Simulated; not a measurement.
Here is an unrelaxed guess for Ti₃N₂O.

```yaml
crystal:
  lattice:
    - [2.56881, 1.48310, 3.16848]
    - [-2.56881, 1.48310, 3.16848]
    - [0.00000, -2.96620, 3.16848]
  atoms:
    - { symbol: Ti, position: [0.33333, 0.00000, 0.66667] }
    - { symbol: Ti, position: [0.00000, 0.66667, 0.33333] }
    - { symbol: Ti, position: [0.66667, 0.33333, 0.00000] }
    - { symbol: N, position: [0.16667, 0.16667, 0.16667] }
    - { symbol: N, position: [0.83333, 0.83333, 0.83333] }
    - { symbol: O, position: [0.50000, 0.50000, 0.50000] }
```

Computed with DFT PBE, scalar-relativistic, plane waves, PAW. Cutoff 420 eV; k points 6×6×6 on the computed 6-atom cell (Γ-centred); Gaussian smearing, width 0.10 eV; collinear spin from starting moments 1.0 -1.0 1.0 0.0 0.0 0.0 μB.

Formation energies are uncorrected and refer to the elements' standard structures at the same level (N₂, O₂ as molecules).

**Question.** How far from equilibrium is it?

**Answer.** The pressure is -33.5 GPa (the mean over three directions, positive in compression), the largest force is 0.49 eV/Å, and the energy is −1.31 eV/atom against the elements. The shortest distance is 2.33 Å.

**Question.** Is it a good guess?

**Answer.** A rough one: relaxing gains about 0.46 eV/atom (the start's value is from the coarse mesh, so the gain is rough) in 13 ionic steps and ends at −1.77 eV/atom on the finer mesh. The symmetry stays R32 (No. 155). The volume per atom shrinks by 18.5 %, from 12.1 to 9.8 Å³. The shortest distance goes from 2.33 Å (Ti–N and Ti–O) to 2.14 Å (Ti–N). The ratio c/a of the conventional cell changes by a factor of 0.89. Conventional cell: a = 4.997 Å, c = 8.187 Å. Around Ti lie 4 N at 2.14–2.15 Å, 2 O at 2.16 Å and 8 Ti at 2.73–2.91 Å; around N lie 6 Ti at 2.14–2.15 Å; O is surrounded by 6 Ti at 2.16 Å.

The last run used collinear spin, a 12×12×12 mesh for its 6-atom cell and Gaussian smearing of 0.10 eV. Another magnetic order may lie lower. The relaxation can't lower the symmetry of the start, and the grade says only how near the guess is to its own end. Symmetry constrained the relaxation, so the result can be a saddle point. Another cell of Ti3N2O relaxed alike but without spin, in P-3m1, lies 177 meV/atom lower, so this cell isn't the stable form at this level.

Wall-clock times with 6 atoms in the input, where recorded: PBE single point, 1.9 min; PBE cell relaxation (3 runs), 2.6 to 11 min each. They ran on one thread of Intel Xeon at 2.5 GHz (Skylake/Cascade Lake). Launch command: `dft run input.yaml --threads 1 --pin off --max-ram 2560MiB --backend cpu --events-out ev --progress --plain --runs-dir out`. This isn't a like-for-like benchmark. The hosts were shared, so the times are rough. The program was a development build.
